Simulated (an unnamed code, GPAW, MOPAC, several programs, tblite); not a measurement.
**Many methods on one cell: AsBi (buckled honeycomb monolayer)**

A free-standing buckled honeycomb monolayer of AsBi, relaxed with r2SCAN in the unnamed code, was computed with several methods. In-plane lattice: a = 3.969 Å, b = 3.969 Å, γ = 120.0°; thickness between the outer nuclei 1.53 Å. As is surrounded by 3 Bi at 2.75 Å; Bi is surrounded by 3 As at 2.75 Å. The structure was generated, not taken from experiment, and needn't be the ground state; spin polarisation is off.

```
CELL_PARAMETERS angstrom
3.96860 0.00000 0.00000
-1.98430 3.43691 0.00000
0.00000 0.00000 26.71853
ATOMIC_POSITIONS crystal
As 0.33333 0.66667 0.31683
Bi 0.66667 0.33333 0.37405
```
Periodic in the plane only; c spans the vacuum.

Gaps and times are for a single point on this cell. Times are rough, from shared hosts (Arm Neoverse V2), and each method has its own mesh and cell size. PM7 (MOPAC): levels, charges or heat of formation failed a check of plausibility, so no values are given. PM6 (MOPAC), PM7 (MOPAC), GFN1-xTB (tblite), GFN2-xTB (tblite) treat a cluster of cells at its zone centre, which samples few k points: where these miss a band edge, the gap comes out too large for that reason alone. Gaps from k meshes are read at a limited set of points (mesh, symmetry points, PBE's band edges), so each method's own least gap may be somewhat smaller. xTB and the PM methods were fitted mostly to molecules, and can miss a solid's gap by electronvolts. Minimal bases can be far off for gaps. GLLB-SC's gap includes the derivative discontinuity. d marks a direct gap, i an indirect one (no mark: not told apart), a dash a value that wasn't computed or didn't pass its checks.

| method | kind | gap (eV) | atoms computed | processor time |
| --- | --- | --- | --- | --- |
| PM6 (MOPAC) | semi-empirical | 5.72 | 18 | |
| GFN1-xTB (tblite) | tight binding | 2.27 | 18 | |
| GFN2-xTB (tblite) | tight binding | 2.65 | 18 | |
| PM7 (MOPAC) | semi-empirical | – | 18 | |
| light PBE (260 eV and a coarse mesh) | light plane-wave | 1.09 d | 2 | 3.1 s |
| PBE/single zeta (GPAW) | small basis | 1.21 d | 2 | |
| PBE | semilocal | 1.13 d | 2 | 13 s |
| r2SCAN | semilocal | 1.47 d | 2 | 41 s |
| GLLB-SC (GPAW) | model potential | 1.92 | 2 | |

Against r2SCAN (1.47 eV) and with closed or daggered gaps left aside, the nearest gap at the points sampled is that of PBE/single zeta (GPAW) (-0.26 eV) and the farthest that of PM6 (MOPAC) (+4.25 eV). r2SCAN is only a yardstick of convenience: semilocal gaps usually lie below measured ones, which GLLB-SC and hybrids aim to mend.

Spin-orbit coupling is left out; in compounds of Pb, Bi, Tl or Hg it can lower a gap by up to about 1 eV, split its edges or invert the bands.
